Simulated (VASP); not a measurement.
Here is a VASP 6.6.1 calculation.

File INCAR:

```
SYSTEM = CoO
PREC = Accurate ; ENCUT = 520
EDIFF = 1E-7 ; ISMEAR = 0
SIGMA = 0.05 ; LREAL = .False.
LASPH = .True. ; NELM = 150
ALGO = Fast ; ISIF = 2
LWAVE = .False. ; LCHARG = .True.
ISPIN = 2 ; MAGMOM = 2 0
LORBIT = 11 ; NUPDOWN = 4
LMAXMIX = 4 ; LDAU = .True.
LDAUTYPE = 2 ; LDAUL = 2 -1
LDAUU = 7 0 ; LDAUJ = 0 0
LDAUPRINT = 1 ; GGA = PE
LELF = .True. ; LVHAR = .True.
NBANDS = 18
```

The input KPOINTS:

```
Automatic mesh
0
Gamma
  7 7 7
  0 0 0
```

POSCAR

```
CoO
1.0
    2.5705263100      0.0000000000      0.0000000000
    0.0000000000      2.5705263100      0.0000000000
    0.0000000000      0.0000000000      2.5705263100
Co O
1 1
Direct
    0.0000000000      0.0000000000      0.0000000000
    0.5000000000      0.5000000000      0.5000000000
```

Potentials or basis: VASP PAW PBE potentials, release 64 (Co, O).

Run with:

```bash
$ cat potpaw_PBE.64/Co/POTCAR potpaw_PBE.64/O/POTCAR > POTCAR
$ mpirun -np 1 vasp_std > vasp.out
```

(1) What does it give for the pressure?

## Answers

(1) 65.3 GPa.

Caveat: the moment is held away from its start; the pressure on the cell as given is tens of GPa; the total moment is fixed, so each spin has its own Fermi level; a cell with one magnetic atom can't hold antiferromagnetic order, which such compounds often take.

Cost: the PBE+U single point behind this (2 atoms in its input) took 33 s of wall time on one MPI rank of AMD EPYC 7R43 (Zen 3). The host was shared with other jobs, which can slow a run.
